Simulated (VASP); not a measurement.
# ZrH (Pm-3m) in VASP: further runs

One crystal, ZrH, is run at these levels: PBE, PBEsol; tasks: relaxation of cell and atoms, relaxation of the atoms.

All numbers are computed with VASP 6.6.1; they aren't measurements. Logs are shortened: lines on timing, memory, paths and dates and some standing lists are left out, and cuts for length are marked.

### Step 1. Starting point

It takes space group Pm-3m (No. 221, cubic). The conventional cell has a = 2.919 Å, b = 2.919 Å, c = 2.919 Å, α = 90.00°, β = 90.00°, γ = 90.00°. Around Zr (site symmetry m-3m) lie 8 H at 2.53 Å. Around H (site symmetry m-3m) lie 8 Zr at 2.53 Å.

The cell was built by a generator and needn't be a form met in nature.

### Step 2. Relaxation of cell and atoms, PBE

Input file INCAR:

```
SYSTEM = ZrH
PREC = Accurate
ENCUT = 600
EDIFF = 1E-7
ISMEAR = 0
SIGMA = 0.05
LREAL = .False.
LASPH = .True.
NELM = 60
ALGO = Normal
ISIF = 3
LWAVE = .False.
LCHARG = .False.
GGA = PE
IBRION = 2
NSW = 60
EDIFFG = -0.01
```

Input file KPOINTS:

```
Automatic mesh
0
Gamma
  9 9 9
  0 0 0
```

Input file POSCAR:

```
ZrH
1.0
    2.9194600000      0.0000000000      0.0000000000
    0.0000000000      2.9194600000      0.0000000000
    0.0000000000      0.0000000000      2.9194600000
Zr H
1 1
Direct
    0.0000000000      0.0000000000      0.0000000000
    0.5000000000      0.5000000000      0.5000000000
```

Potentials or basis: VASP PAW PBE potentials, release 64 (Zr_sv, H).

Started as:

```console
cat potpaw_PBE.64/Zr_sv/POTCAR potpaw_PBE.64/H/POTCAR > POTCAR
mpirun -np 1 vasp_std > vasp.out
```

OUTCAR:

```text
SYSTEM = ZrH
   PREC = Accurate
   ENCUT = 600
   EDIFF = 1E-7
   ISMEAR = 0
   LREAL = .False.
   LASPH = .True.
   NELM = 60
   ISIF = 3
   GGA = PE
   IBRION = 2
   NSW = 60
   EDIFFG = -0.01

 ion  position               nearest neighbor table
   1  0.000  0.000  0.000-
   2  0.500  0.500  0.500-

  LATTYP: Found a simple cubic cell.
 ALAT       =     2.9194600000

  Lattice vectors:

 A1 = (   2.9194600000,   0.0000000000,   0.0000000000)
 A2 = (   0.0000000000,   2.9194600000,   0.0000000000)
 A3 = (   0.0000000000,   0.0000000000,   2.9194600000)

Analysis of symmetry for initial positions (statically):
=====================================================================
 Subroutine PRICEL returns:
 Original cell was already a primitive cell.

 Routine SETGRP: Setting up the symmetry group for a
 simple cubic supercell.

 Subroutine GETGRP returns: Found 48 space group operations
 (whereof 48 operations were pure point group operations)
 out of a pool of 48 trial point group operations.

The static configuration has the point symmetry O_h .

Analysis of symmetry for dynamics (positions and initial velocities):
=====================================================================
 Subroutine PRICEL returns:
 Original cell was already a primitive cell.

 Routine SETGRP: Setting up the symmetry group for a
 simple cubic supercell.

 Subroutine GETGRP returns: Found 48 space group operations
 (whereof 48 operations were pure point group operations)
 out of a pool of 48 trial point group operations.

The dynamic configuration has the point symmetry O_h .

 Subroutine INISYM returns: Found 48 space group operations
 (whereof 48 operations are pure point group operations),
 and found     1 'primitive' translations

----------------------------------------------------------------------------------------

                                     Primitive cell

  volume of cell :      24.8833

  direct lattice vectors                    reciprocal lattice vectors
     2.919460000  0.000000000  0.000000000     0.342529098  0.000000000  0.000000000
     0.000000000  2.919460000  0.000000000     0.000000000  0.342529098  0.000000000
[... 148 lines left out ...]
 VOLUME and BASIS-vectors are now :
 -----------------------------------------------------------------------------
  energy-cutoff  :      600.00
  volume of cell :       24.88
      direct lattice vectors                 reciprocal lattice vectors
     2.919460000  0.000000000  0.000000000     0.342529098  0.000000000  0.000000000
     0.000000000  2.919460000  0.000000000     0.000000000  0.342529098  0.000000000
     0.000000000  0.000000000  2.919460000     0.000000000  0.000000000  0.342529098

 POSITION                                       TOTAL-FORCE (eV/Angst)
 -----------------------------------------------------------------------------------
      0.00000      0.00000      0.00000         0.000000      0.000000      0.000000
      1.45973      1.45973      1.45973         0.000000      0.000000      0.000000
 -----------------------------------------------------------------------------------
    total drift:                                0.000000      0.000000      0.000000

  FREE ENERGIE OF THE ION-ELECTRON SYSTEM (eV)
  ---------------------------------------------------
  free  energy   TOTEN  =       -11.4146323388 eV

  energy  without entropy=      -11.4118726296  energy(sigma->0) =      -11.41325248

--------------------------------------- Ionic step        2  -------------------------------------------

 number of electron      13.0000000 magnetization

 Free energy of the ion-electron system (eV)
  ---------------------------------------------------
  ext. energy  EPLUGINS =         0.00000000
  ---------------------------------------------------
  free energy    TOTEN  =       -11.41482940 eV

  energy without entropy =      -11.41204514  energy(sigma->0) =      -11.41343727

 E-fermi :   8.9706     XC(G=0): -11.2964

 val. band max:        8.9637286244   @ k =   0.2222   0.2222   0.1111
 cond. band min:       8.9840545627   @ k =   0.3333   0.2222   0.2222
 fundamental gap:      0.0203259383
 Fermi energy:         8.9705588920

 k-point     1 :       0.0000    0.0000    0.0000
  band No.  band energies     occupation
      1     -39.7444      2.00000
      2     -17.1925      2.00000
      3     -17.1925      2.00000
      4     -17.1925      2.00000
      5       0.6661      2.00000
      6       7.0386      2.00000
      7       7.0386      2.00000
      8      14.3178      0.00000
      9      14.3178      0.00000
     10      14.3178      0.00000
[... 287 lines left out ...]
 k-point    24 :       0.4444    0.3333    0.1111
  band No.  band energies     occupation
      1     -39.4848      2.00000
      2     -18.2259      2.00000
      3     -17.9430      2.00000
      4     -17.1386      2.00000
      5       3.2075      2.00000
      6       8.3627      2.00000
      7       9.9427      0.00000
      8      10.5029      0.00000
      9      12.5626      0.00000
     10      12.9772      0.00000

 [... further k-points ...]

------------------------ aborting loop because EDIFF is reached ----------------------------------------

  FORCE on cell =-STRESS in cart. coord.  units (eV):
  Direction    XX          YY          ZZ          XY          YZ          ZX
  --------------------------------------------------------------------------------------
  -------------------------------------------------------------------------------------
  Total        0.0079639      0.0079639      0.0079639     -0.0000000     -0.0000000     -0.0000000
  in kB        0.5156610      0.5156610      0.5156610     -0.0000000     -0.0000000     -0.0000000
  external PRESSURE =       0.5156610 kB  Pullay stress =       0.0000000 kB

 VOLUME and BASIS-vectors are now :
 -----------------------------------------------------------------------------
  energy-cutoff  :      600.00
  volume of cell :       24.74
      direct lattice vectors                 reciprocal lattice vectors
     2.914004064  0.000000000 -0.000000000     0.343170421  0.000000000 -0.000000000
     0.000000000  2.914004064  0.000000000    -0.000000000  0.343170421 -0.000000000
     0.000000000  0.000000000  2.914004064     0.000000000 -0.000000000  0.343170421

 POSITION                                       TOTAL-FORCE (eV/Angst)
 -----------------------------------------------------------------------------------
      0.00000      0.00000      0.00000         0.000000      0.000000      0.000000
      1.45700      1.45700      1.45700        -0.000000     -0.000000      0.000000
 -----------------------------------------------------------------------------------
    total drift:                                0.000000      0.000000      0.000000

  FREE ENERGIE OF THE ION-ELECTRON SYSTEM (eV)
  ---------------------------------------------------
  free  energy   TOTEN  =       -11.4148293977 eV

  energy  without entropy=      -11.4120451351  energy(sigma->0) =      -11.41343727

 reached required accuracy - stopping structural energy minimisation
```

OSZICAR:

```text
N       E                     dE             d eps       ncg     rms          rms(c)
DAV:   1     0.100560769530E+03    0.10056E+03   -0.78570E+03   700   0.138E+03
DAV:   2    -0.736144369294E+01   -0.10792E+03   -0.10543E+03   748   0.331E+02
DAV:   3    -0.116785500397E+02   -0.43171E+01   -0.41481E+01  1046   0.584E+01
[... 16 lines left out ...]
DAV:   5    -0.114148166906E+02   -0.74561E-04   -0.11550E-04   906   0.724E-02    0.232E-02
DAV:   6    -0.114148284931E+02   -0.11803E-04   -0.12382E-05  1190   0.293E-02    0.410E-03
DAV:   7    -0.114148290685E+02   -0.57539E-06   -0.20303E-07   630   0.454E-03    0.214E-03
DAV:   8    -0.114148293482E+02   -0.27970E-06   -0.66281E-08   384   0.360E-03    0.151E-04
DAV:   9    -0.114148293977E+02   -0.49518E-07   -0.19568E-08   364   0.174E-03
   2 F= -.11414829E+02 E0= -.11413437E+02  d E =-.197059E-03
```

CONTCAR:

```text
ZrH
   1.00000000000000
     2.9140040638375515    0.0000000000000000   -0.0000000000000000
     0.0000000000000000    2.9140040638375515    0.0000000000000000
     0.0000000000000000    0.0000000000000000    2.9140040638375515
  Zr              H
     1     1
Direct
     0.0000000000000000    0.0000000000000000    0.0000000000000000
     0.5000000000000000    0.5000000000000000    0.5000000000000000

  0.00000000E+00  0.00000000E+00  0.00000000E+00
  0.00000000E+00  0.00000000E+00  0.00000000E+00
```

It took 44 s on 1 thread of AMD EPYC, shared host; peak memory 0.11 GiB.

What came out:

- Free energy: -11.4148 eV
- Relaxed volume: 12.37 Å³/atom
- Relaxed cell: a = 2.914 Å, b = 2.914 Å, c = 2.914 Å, α = 90.00°, β = 90.00°, γ = 90.00°
- Space group after relaxing (to 0.05 Å): Pm-3m (No. 221)
- Energy gained by relaxing: 0.1 meV/atom
- Ionic steps: 2
- Pressure after relaxing: 0.1 GPa
- Band gap on the k mesh: none (metal or under the smearing width)

The path:
```tsv
step	energy change (eV)	largest force (eV/Å)	pressure (GPa)	volume (Å³)
1	0.0000	0.0000	-0.50	24.88
2	-0.0002	0.0000	0.05	24.74
```

Final structure:
```yaml
crystal:
  lattice:
    - [2.91400, 0.00000, 0.00000]
    - [0.00000, 2.91400, 0.00000]
    - [0.00000, 0.00000, 2.91400]
  atoms:
    - { symbol: Zr, position: [0.00000, 0.00000, 0.00000] }
    - { symbol: H, position: [0.50000, 0.50000, 0.50000] }
```

Levels at points of the mesh, in eV from the Fermi level:
| k point | band 4 | band 5 | band 6 | band 7 | band 8 | band 9 | band 10 |
| --- | --- | --- | --- | --- | --- | --- | --- |
| (0.00, 0.00, 0.00) | -26.16 | -8.30 | -1.93 | -1.93 | 5.35 | 5.35 | 5.35 |

### Step 3. Relaxation of the atoms, PBEsol

Input file INCAR:

```
SYSTEM = ZrH
ALGO = Fast ; EDIFF = 1E-6
EDIFFG = -0.01 ; ENCUT = 520
GGA = PS ; IBRION = 2
ISIF = 2 ; ISMEAR = 0
LASPH = .TRUE. ; LCHARG = .FALSE.
LREAL = .FALSE. ; LWAVE = .FALSE.
NELM = 80 ; NSW = 40
PREC = Accurate ; SIGMA = 0.05
```

Input file KPOINTS:

```
k-points
0
G
  9 9 9
  0 0 0
```

POSCAR is that of step 2.

Potentials or basis: VASP PAW PBE potentials, release 64 (Zr_sv, H).

Started as:

```console
cat potpaw_PBE.64/Zr_sv/POTCAR potpaw_PBE.64/H/POTCAR > POTCAR
mpirun -np 1 vasp_std > vasp.out
```

It took 32 s on 1 thread of AMD EPYC, shared host; peak memory 0.1 GiB.

It converged, with:

```yaml
Free_energy: -12.0450 eV
Pressure_after_relaxing: -4.5 GPa
Band_gap_on_the_k_mesh: none (metal or under the smearing width)
```

Final structure:
```
CELL_PARAMETERS angstrom
2.91946 0.00000 0.00000
0.00000 2.91946 0.00000
0.00000 0.00000 2.91946
ATOMIC_POSITIONS crystal
Zr 0.00000 0.00000 0.00000
H 0.50000 0.50000 0.50000
```

Levels at points of the mesh, in eV from the Fermi level:
```csv
k point,band 3,band 4,band 5,band 6,band 7,band 8,band 9,band 10
"(0.00, 0.00, 0.00)",-26.08,-26.08,-8.25,-1.90,-1.90,5.33,5.33,5.33
```

Caveat: the relaxation stopped at its first step, so nothing moved; the PAW data sets were made with another functional, which shifts forces and pressure a little.
